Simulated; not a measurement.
Below is a relaxed structure of VTe8Mo3. The cell was found from a structure generator's guess, not taken from experiment.

The calculation used an electronic-structure code, DFT PBE, scalar-relativistic, plane waves, PAW. Cutoff 420 eV, Γ-centred mesh, Gaussian smearing, collinear spin.

```yaml
crystal:
  lattice:
    - [3.56750, 0.00000, 0.00000]
    - [-1.78375, 3.08955, 0.00000]
    - [0.00000, 0.00000, 30.40415]
  atoms:
    - { symbol: V, position: [0.66667, 0.33333, 0.50000] }
    - { symbol: Te, position: [0.33333, 0.66667, 0.94066] }
    - { symbol: Te, position: [0.33333, 0.66667, 0.44205] }
    - { symbol: Te, position: [0.66667, 0.33333, 0.19233] }
    - { symbol: Te, position: [0.66667, 0.33333, 0.68900] }
    - { symbol: Te, position: [0.66667, 0.33333, 0.31100] }
    - { symbol: Te, position: [0.66667, 0.33333, 0.80767] }
    - { symbol: Te, position: [0.33333, 0.66667, 0.05934] }
    - { symbol: Te, position: [0.33333, 0.66667, 0.55795] }
    - { symbol: Mo, position: [0.33333, 0.66667, 0.25167] }
    - { symbol: Mo, position: [0.33333, 0.66667, 0.74833] }
    - { symbol: Mo, position: [0.66667, 0.33333, 0.00000] }
```

Energies over the elements count from the elements' standard structures at the same level, with no fitted energy shifts.

Question: What space group does it have?

Answer: P-6m2 (No. 187), with V and Mo ordered on 2H molybdenite sites. Conventional cell: a = 3.567 Å, c = 30.404 Å. V has 6 Te at 2.71 Å; Te on its first site has 3 Mo at 2.74 Å; around Te on its second site lie 3 V at 2.71 Å; around Mo on a site of symmetry 3m lie 6 Te at 2.74 Å; 3 more sites not described.

Question: How far does it lie from the elements in energy?

Answer: −0.277 eV/atom. It lies below the elements, which doesn't yet make it stable against other compounds or structures.

Question: Is it a metal?

Answer: No, the gap on the 12×12×2 mesh is 0.11 eV.

Question: Which magnetic moments does it keep?

Answer: 0.08 μB per atom net, the space between the atoms included; by site: V 1.0 μB.

The last run used collinear spin, a 12×12×2 mesh (in the run's order of axes) for its 12-atom cell and Gaussian smearing of 0.10 eV. Weakly bound directions are ill-defined at this level, which has no dispersion term. Spin–orbit coupling, which can matter for Te, is left out. Kohn–Sham gaps at this level usually fall short of measured ones. The missing spin–orbit coupling can work the other way here. The reference form of Te is held partly by dispersion forces, which this level lacks. Another magnetic order may lie lower. Small gaps are read on the mesh alone, and bands can cross between its points. A structure relaxed within its symmetry needn't be a true minimum.

Wall times with 12 atoms in the input, where recorded: PBE single point, 52 s; PBE cell relaxation (2 runs), 7.1 to 12 min each. They ran on 4 threads of Arm Neoverse V1. Launch command: `dft run input.yaml --threads 4 --pin off --max-ram 8192MiB --backend cpu --events-out ev --progress --plain --runs-dir out`. This isn't a like-for-like benchmark. The hosts were shared, so the times are rough. The program was a development build.
